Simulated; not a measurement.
Input and command of a calculation (plane waves; scalar-relativistic PAW potentials unless the input names others):

```yaml
crystal:
  lattice:
    - [-1.3951271209, 1.3951271209, 3.048358882]
    - [1.3951271209, -1.3951271209, 3.048358882]
    - [1.3951271209, 1.3951271209, -3.048358882]
  atoms:
    - { symbol: Al, position: [0.0, 0.0, 0.0] }
    - { symbol: H, position: [0.5, 0.5, 0.0] }
    - { symbol: H, position: [0.25, 0.75, 0.5] }
    - { symbol: H, position: [0.75, 0.25, 0.5] }
basis:
  ecutwfc: "120 eV"
kpoints:
  mp_grid: { grid: [22, 22, 22] }
hamiltonian:
  xc: pbe
scf:
  occupations: { method: gaussian, width: 0.1 }
  max_iter: 75
output:
  forces: true
  eigenvalues: true
  stress: true
```

```bash
dft run input.yaml --threads 1 --pin off --max-ram 2560MiB --backend cpu --events-out ev --progress --plain --runs-dir out
```

Abridged log:
```
Basis set: ecut = 120 eV, 69 PW (Γ), exchange–correlation on 30×30×30 points (8 copies of the dense FFT grid, shifted against one another)
Bands: 7, of which v1, the nominal top of the filled ones, is band 3 counted from 1 (2 counted from 0)
Symmetry: 16 space group operations
k-points: 834 of 10648
SCF iter   1: F=—  HF=-580.646156 eV  |F-HF|=—  |Δ(HF+E_count)|=         —  Δρ=3.89e-2  dr2=9.76e-2  ethr=1.77e-3  ⟨swp⟩=4.5  Hψ=40481  notcnv=0
SCF iter   2: F=—  HF=-580.694266 eV  |F-HF|=—  |Δ(HF+E_count)|=   4.81e-2  Δρ=2.09e-2  dr2=2.98e-2  ethr=1.63e-3  ⟨swp⟩=1.0  Hψ=12510  notcnv=0
SCF iter   3: F=—  HF=-580.716247 eV  |F-HF|=—  |Δ(HF+E_count)|=   2.20e-2  Δρ=1.61e-3  dr2=4.73e-4  ethr=4.97e-4  ⟨swp⟩=1.9  Hψ=7712  notcnv=0  defer=2
SCF iter   4: F=—  HF=-580.716115 eV  |F-HF|=—  |Δ(HF+E_count)|=   1.32e-4  Δρ=3.13e-4  dr2=9.64e-6  ethr=7.89e-6  ⟨swp⟩=2.1  Hψ=8001  notcnv=0  defer=4
SCF iter   5: F=—  HF=-580.715932 eV  |F-HF|=—  |Δ(HF+E_count)|=   1.83e-4  Δρ=5.02e-5  dr2=6.98e-7  ethr=1.61e-7  ⟨swp⟩=2.0  Hψ=7675  notcnv=0  defer=4
SCF iter   6: F=-580.715932 eV  HF=-580.715932 eV  |F-HF|=1.25e-9  |Δ(HF+E_count)|=   5.52e-8  Δρ=6.74e-6  dr2=4.44e-9  ethr=1.67e-9  ⟨swp⟩=5.2  Hψ=28056  notcnv=0
SCF 1 converged in 6 iterations: F = -580.715932 eV  dr2 = 4.44e-9
SCF converged after 6 iterations
Free energy (F): -580.715932 eV
Harris-Foulkes:  -580.715932 eV  (|F-HF|=1.25e-9)
Internal energy: -580.714106 eV  (E = F + TS)
E sigma→0 (E₀):  -580.715019 eV
Entropy (-TS):   -0.001826 eV (-0.457 meV/atom)
Fermi energy:    7.249253 eV
--- Forces (eV/Å), atoms counted from 1 ---
  atom   1  Al     0.00000000     0.00000000     0.00000000
  atom   2  H      0.00000000     0.00000000     0.00000000
  atom   3  H      0.00000000     0.00000000     0.00000000
  atom   4  H      0.00000000     0.00000000     0.00000000
--- Stress (GPa, compression-positive) ---
       16.670478       0.000000       0.000000
        0.000000      16.670478       0.000000
        0.000000       0.000000      13.699714
  P = ⅓ Tr σ = 15.6802 GPa (156.802 kbar)
```

Q: What should be changed?

A: The fault is a cutoff far too low (basis.ecutwfc: 420 → "120 eV", the first being the value of the sound run). Setting it back cures it. The log, from which this was withheld above, says: «Warning: basis.ecutwfc = 120 eV is below the records' recommended 420 eV, and the density's cutoff is lower with it unless basis.ecutrho_ratio is high enough to keep the records' density cutoff: compare with a run at a higher cutoff» The run converged all the same, with an energy at zero smearing 653 meV/atom above the reference's, pressure 15.68 GPa, largest force 0.000 eV/Å, no gap on the mesh, so convergence alone doesn't show that an input is right. A reference run on usual settings, whose relaxation ended at this geometry, converged, and the end of its own relaxation has pressure 0.00 GPa, largest force 0.000 eV/Å, no gap on the mesh.

The run took 1.6 s on 1 thread of Intel(R) Xeon(R) 6975P-C (Granite Rapids) (shared host), peak memory 0.35 GiB.